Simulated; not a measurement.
A free-standing honeycomb monolayer of BeS, relaxed with r2SCAN: 8 runs, each a construction of maximally localised Wannier functions. The sheet's in-plane cell has a = 3.449 Å, b = 3.449 Å (γ = 120.0°), and its outermost atoms lie 0.00 Å apart along the normal. Around Be lie 3 S at 1.99 Å; around S lie 3 Be at 1.99 Å. The cell comes from a prototype generator: it can be a known phase or a hypothetical one. No magnetic order is allowed.

```yaml
crystal:
  lattice:
    - [3.44874, 0.00000, 0.00000]
    - [-1.72437, 2.98670, 0.00000]
    - [0.00000, 0.00000, 24.60000]
  atoms:
    - { symbol: Be, position: [0.33333, 0.66667, 0.33333] }
    - { symbol: S, position: [0.66667, 0.33333, 0.33333] }
```
The sheet repeats along a and b alone.

Windows count from the top of the filled bands; a dash means that no such window was set (without an outer window there is no disentanglement). Rows marked drawn have settings drawn at random (some not listed).

| functional | SCF mesh | trial orbitals | functions | mesh | window (eV) | frozen (eV) | settings | Ω total (Å²) | Ω invariant (Å²) | largest spread (Å²) | least projectability | interpolation miss of the model's filled bands (eV, to the nearest computed level) |
| --- | --- | --- | --- | --- | --- | --- | --- | --- | --- | --- | --- | --- |
| PBE | 6×6×1 | S s, S p | 4 | 6×6×1 | – | – | chosen | 4.93 | 4.13 | 1.63 | 0.92 | 0.012 |
| PBE | 6×6×1 | S s, S p | 4 | 12×12×1 | – | – | chosen | 5.08 | 4.29 | 1.69 | 0.91 | 0.000 |
| PBE | 6×6×1 | S p | 3 | 6×6×1 | – | – | chosen | 5.22 | 5.12 | 1.84 | 0.87 | 0.010 |
| r2SCAN | 6×6×1 | S s, S p | 4 | 6×6×1 | – | – | chosen | 4.84 | 4.04 | 1.58 | 0.92 | 0.011 |
| r2SCAN | 6×6×1 | S p | 3 | 6×6×1 | – | – | chosen | 5.12 | 5.03 | 1.80 | 0.88 | 0.009 |
| PBE+SOC | 6×6×1 | S s, S p | 8 | 6×6×1 | – | – | chosen | 9.86 | 8.26 | 1.63 | 0.92 | – |
| PBE+SOC | 6×6×1 | S p | 6 | 6×6×1 | – | – | chosen | 10.43 | 10.24 | 1.84 | 0.87 | – |
| PBE | 6×6×1 | S p | 3 | 4×4×1 | – | – | drawn | 4.93 | 4.83 | 1.78 | 0.87 | 0.093 |

For S s, S p with PBE the spread goes 4.93 Å² (6×6×1), 5.08 Å² (12×12×1): finite differences on a coarse mesh understate it.

Only the levels marked +SOC include spin-orbit coupling.

Time and hardware: 8 timed runs behind this (inputs of 2 atoms) needed 3.9 to 16 s of wall time each (median 6.8 s), on one NVIDIA H100 GPU, with 2 threads of AMD EPYC 7R13 (Zen 3). The hosts were shared, and the program was a development build.
